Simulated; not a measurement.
Molecular dynamics on a 2×2×2 supercell (16 atoms) of BaS (zincblende), relaxed with r2SCAN. Forces come from r2SCAN: a Nosé-Hoover thermostat at fixed volume, 800 K, steps of 1.5 fs. Computed, non-magnetic; the trajectory is short and the cell small, so nothing here is a converged average. The structure comes from a prototype and may be hypothetical.

```yaml
crystal:
  lattice:
    - [0.0, 7.0388235418, 7.0388235418]
    - [7.0388235418, 0.0, 7.0388235418]
    - [7.0388235418, 7.0388235418, 0.0]
  atoms:
    - { symbol: Ba, position: [0.0, 0.0, 0.0] }
    - { symbol: S, position: [0.125, 0.125, 0.125] }
    - { symbol: Ba, position: [0.0, 0.0, 0.5] }
    - { symbol: S, position: [0.125, 0.125, 0.625] }
    - { symbol: Ba, position: [0.0, 0.5, 0.0] }
    - { symbol: S, position: [0.125, 0.625, 0.125] }
    - { symbol: Ba, position: [0.0, 0.5, 0.5] }
    - { symbol: S, position: [0.125, 0.625, 0.625] }
    - { symbol: Ba, position: [0.5, 0.0, 0.0] }
    - { symbol: S, position: [0.625, 0.125, 0.125] }
    - { symbol: Ba, position: [0.5, 0.0, 0.5] }
    - { symbol: S, position: [0.625, 0.125, 0.625] }
    - { symbol: Ba, position: [0.5, 0.5, 0.0] }
    - { symbol: S, position: [0.625, 0.625, 0.125] }
    - { symbol: Ba, position: [0.5, 0.5, 0.5] }
    - { symbol: S, position: [0.625, 0.625, 0.625] }
kpoints:
  mp_grid: { grid: [2, 2, 2] }
hamiltonian:
  xc: r2scan
scf:
  occupations: { method: fermi_dirac, width: 0.069 }
md:
  ensemble: nvt_nose_hoover
  temperature: 800
  timestep: 1.5
  n_steps: 20
  initial_velocities: maxwell_boltzmann
  seed: 5776
```

Command: `dft run input.yaml --threads 4 --pin off --max-ram 3686MiB --backend cpu --events-out ev --progress --plain --runs-dir out`. It ended after 7.6 min on 4 threads of Arm Neoverse N1, with other jobs on the host, load about 1.0 per core; peak host memory 3.2 GiB.

| step | t (fs) | T (K) | free energy F from step 0 (meV/atom) | kinetic energy (meV/atom) | largest force (eV/Å) |
| --- | --- | --- | --- | --- | --- |
| 0 | 0 | 800 | 0.0 | 96.9 | 0.00 |
| 1 | 1.5 | 799 | 0.2 | 96.8 | 0.06 |
| 2 | 3 | 795 | 0.6 | 96.3 | 0.13 |
| 3 | 4.5 | 788 | 1.4 | 95.5 | 0.19 |
| 4 | 6 | 780 | 2.5 | 94.5 | 0.26 |
| 5 | 7.5 | 768 | 3.9 | 93.1 | 0.33 |
| 6 | 9 | 754 | 5.5 | 91.4 | 0.40 |
| 7 | 10.5 | 738 | 7.5 | 89.5 | 0.46 |
| 8 | 12 | 720 | 9.7 | 87.3 | 0.53 |
| 9 | 13.5 | 700 | 12.1 | 84.9 | 0.60 |
| 10 | 15 | 679 | 14.7 | 82.3 | 0.67 |
| 11 | 16.5 | 656 | 17.6 | 79.5 | 0.74 |
| 12 | 18 | 632 | 20.5 | 76.5 | 0.81 |
| 13 | 19.5 | 606 | 23.6 | 73.5 | 0.88 |
| 14 | 21 | 581 | 26.8 | 70.4 | 0.94 |
| 15 | 22.5 | 555 | 30.0 | 67.2 | 1.00 |

The temperature goes from 800 K to 555 K in 22.5 fs. The thermostat hasn't had time to restore it. The atoms start on their lattice sites with kinetic energy alone, so much of it first passes into potential energy. By the last step the atoms have moved 0.11 Å in the root mean square, the drift of the whole cell taken out, 0.22 Å at most. The job's limit cut the run after 15 of 20 steps.

Positions (Å) and forces (eV/Å) at step 15:
```
Ba  -0.004   0.054   0.051    -0.248  -0.271  -0.159
S    1.823   1.737   1.678    -0.290  -0.101   0.657
Ba   3.530   3.434   0.048     0.129   0.482  -0.257
S    5.198   5.296   1.779     0.214   0.075   0.012
Ba   3.567  -0.023   3.579    -0.434   0.127   0.077
S    5.191   1.813   5.316     0.516  -0.164  -0.182
Ba   7.125   3.530   3.489    -0.800  -0.258  -0.221
S    8.744   5.121   5.229     0.427   0.518   0.399
Ba   0.009   3.501   3.517     0.071   0.272  -0.074
S    1.789   5.266   5.398    -0.346   0.004  -0.308
Ba   3.404   7.081   3.500     0.616  -0.544   0.547
S    5.292   8.809   5.305    -0.100   0.132  -0.455
Ba   3.540   3.499   6.992    -0.102   0.280   0.746
S    5.293   5.493   8.848     0.228  -0.714  -0.255
Ba   7.010   7.082   6.930     0.342  -0.345   0.309
S    8.786   8.686   8.897    -0.223   0.508  -0.836
```
